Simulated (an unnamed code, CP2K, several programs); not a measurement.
# Bi2Te2Se (tetradymite): methods side by side

Bi2Te2Se (tetradymite), relaxed with r2SCAN+rVV10 in the unnamed code, was computed with several methods. The symmetry is R-3m (No. 166, trigonal); conventional cell a = 4.303 Å, c = 30.820 Å, 32.95 Å³ an atom. Bi has 3 Te at 3.04 Å and 3 Se at 3.10 Å; Te has 3 Bi at 3.04 Å; Se has 6 Bi at 3.10 Å. The values are computed, spin-unpolarised, and not measurements.

```
CELL_PARAMETERS angstrom
2.15165 1.24226 10.27324
-2.15165 1.24226 10.27324
0.00000 -2.48451 10.27324
ATOMIC_POSITIONS crystal
Bi 0.39324 0.39324 0.39324
Bi 0.60676 0.60676 0.60676
Te 0.21644 0.21644 0.21644
Te 0.78356 0.78356 0.78356
Se 0.00000 0.00000 0.00000
```

Gaps and times are for a single point on this cell; volume and bulk modulus come from each method's own relaxation or energy curve at fixed shape, which is too stiff where a cell has free coordinates or axes. Times are rough, from shared hosts (Intel Xeon Platinum 8175M CPU @ 2.50GHz), and each method has its own mesh and cell size. A double dagger marks a value from a curve with shape and coordinates held. A star marks a curve whose lowest point is an end point. Gaps from k meshes are read at a limited set of points (mesh, symmetry points, PBE's band edges), so each method's own least gap may be somewhat smaller. Minimal bases can be far off for gaps. Curves at held shape can't give the bulk modulus of a layered or molecular crystal, so none is listed. d marks a direct gap, i an indirect one (no mark: not told apart), a dash a value that wasn't computed or didn't pass its checks.

| method | kind | gap (eV) | own volume (Å³/atom) | bulk modulus (GPa) | atoms computed | processor time |
| --- | --- | --- | --- | --- | --- | --- |
| light PBE (260 eV and a coarse mesh) | light plane-wave | 0.30 d | – | – | 5 | 5.5 s |
| PBE | semilocal | 0.28 d | – | – | 5 | 35 s |
| r2SCAN | semilocal | 0.54 d | – | – | 5 | 66 s |
| PBE/SZV (CP2K) | small basis | 0.17 d | 36.80*‡ | – | 5 | – |
| PBE/DZVP (CP2K) | small basis | 0.30 d | 34.35‡ | – | 5 | – |

Against r2SCAN (0.54 eV) and with closed or daggered gaps left aside, the nearest gap at the points sampled is that of PBE/DZVP (CP2K) (-0.24 eV) and the farthest that of PBE/SZV (CP2K) (-0.37 eV). r2SCAN is only a yardstick of convenience: semilocal gaps usually lie below measured ones, which GLLB-SC and hybrids aim to mend.

Runs without a result: GLLB-SC (GPAW) (single point).

Spin-orbit coupling is left out; in compounds of Pb, Bi, Tl or Hg it can lower a gap by up to about 1 eV, split its edges or invert the bands.
